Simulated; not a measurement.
These are results of DFT PBE, scalar-relativistic, plane waves, PAW, not measurements. All cells share a 420 eV cutoff and Γ-centred k meshes spaced at most about 0.3 Å⁻¹ (about 0.25 or finer for metals, 2π included). Spin is collinear in cells that carry moments; the others ran without spin or lost their moments.

Temperature and zero-point effects are left out.

Two forms of RuBr₄ were relaxed alike.

A. (no moments)

```xyz
5
Lattice="4.3207 -4.6369 0.0000 4.3207 4.6369 0.0000 0.0000 0.0000 3.6916" Properties=species:S:1:pos:R:3 pbc="T T T"
Ru    0.0000    0.0000    0.0000
Br    2.4343    0.0000    0.0000
Br    6.2071    0.0000    0.0000
Br    4.3207    2.9227    1.8458
Br    4.3207   -2.9227    1.8458
```

B. (opposed moments near 1.1 μB on the magnetic atoms; signs in the order of the file + − 0 0 0 0 0 0 0 0)

```xyz
10
Lattice="4.4259 -5.1347 0.0000 4.4259 5.1347 0.0000 0.0000 0.0000 7.5164" Properties=species:S:1:pos:R:3 pbc="T T T"
Ru    0.0000    0.0000    0.0000
Ru    0.0000    0.0000    3.7582
Br    4.4259    3.4232    1.8791
Br    4.4259   -3.4232    1.8791
Br    4.4259    3.4232    5.6373
Br    4.4259   -3.4232    5.6373
Br    2.4172    0.0000    0.0000
Br    6.4347    0.0000    0.0000
Br    2.4172    0.0000    3.7582
Br    6.4347    0.0000    3.7582
```

Question: Which magnetic state is lower, and by how much?

Answer: B is lower, by 49 meV/atom. The two are one arrangement of atoms in two magnetic states, so this is the energy between those states, with the strain that each brings. A has space group Cmmm (No. 65), 29.6 Å³/atom and no gap on its mesh; B has space group Cmmm (No. 65), 34.2 Å³/atom and a gap of 0.42 eV. Both come from invented guesses.

No dispersion correction is applied, so the spacing and binding between layers, chains or molecules are poorly described (Cmmm at 29.6 Å³/atom, Cmmm at 34.2 Å³/atom), and this can change margins and order among such cells. Kohn–Sham gaps at this level usually fall short of measured ones. Another magnetic order may lie lower. Cells relaxed within their symmetry can be saddle points.
